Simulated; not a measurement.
# Cl started on a N site in wurtzite AlN, 96 atoms, charge 0

All numbers come from an electronic-structure code (PAW, plane waves, no spin–orbit coupling) at the single k point (¼, ¼, ¼) without its symmetry partners. The atoms were relaxed with PBEsol in a fixed cell; other functionals are single points on those atoms unless said otherwise. The valence top and gap of the host come from its small cell on a dense mesh, with the band extrema sought between the mesh points, lined up by the mean potential, PBEsol gap 4.09 eV, HSE06 gap 5.54 eV, r²SCAN gap 4.82 eV.

Cell: a = 9.341 Å, b = 10.787 Å, c = 9.967 Å, α = 90.00°, β = 90.00°, γ = 90.00°.

Nearest atoms after relaxation, from the placed atom (for vacancies from the middle of the vacant sites): Al at 2.27 Å, Al at 2.27 Å, Al at 2.40 Å, Al at 2.52 Å, N at 3.04 Å, N at 3.05 Å, N at 3.09 Å, N at 3.12 Å.

Chemical potentials μ are those of reference phases of the elements at zero temperature by the same functional (the usual solids, diamond for C, grey Sn, and the molecules H2, N2, O2, F2, Cl2, Br2 and S8).

```tsv
functional	E(defect) − E(host) − Σ nμ + q·E_VBM (eV)	monopole (eV)	alignment (eV)	formation energy at E_F = VBM (eV)	moment (μB)	wall time, shared host
PBEsol	7.40	0.00	0.00	7.40	0 (no spin)	45 s on NVIDIA H100 (relaxation)
HSE06	7.93	0.00	0.00	7.93	0 (no spin)	38 s on NVIDIA H100
r²SCAN	8.07	0.00	0.00	8.07	0 (no spin)	7.1 s on NVIDIA H100
```

HSE06 one-electron levels near the gap (the ten most localised at most), from the host's valence top:

| level (eV) | spin | filling | atoms sharing it | element of the atom with most weight |
| --- | --- | --- | --- | --- |
| -0.27 | both | 2.00 | 31.9 | spread |
| -0.19 | both | 2.00 | 22.8 | N |
| -0.14 | both | 2.00 | 27.1 | N |
| -0.01 | both | 2.00 | 27.4 | N |
| 4.70 | both | 2.00 | 9.5 | Al |

r²SCAN one-electron levels near the gap (the ten most localised at most), from the host's valence top:

```tsv
level (eV)	spin	filling	atoms sharing it	element of the atom with most weight
-0.30	both	2.00	19.9	N
-0.24	both	2.00	31.5	spread
-0.17	both	2.00	22.9	N
-0.12	both	2.00	26.3	N
0.00	both	2.00	27.1	N
4.43	both	2.00	10.0	Al
```

The charge may sit partly in a band of the host, at the cell's one k point and not at the band edge; then the formation energy is too high and the charge correction doesn't apply as it stands.

All elements are taken at their own reference at once; growth conditions shift these energies, within the limits that competing phases set.

One k point and a cell of this size can leave errors of several tenths of an eV in such numbers.
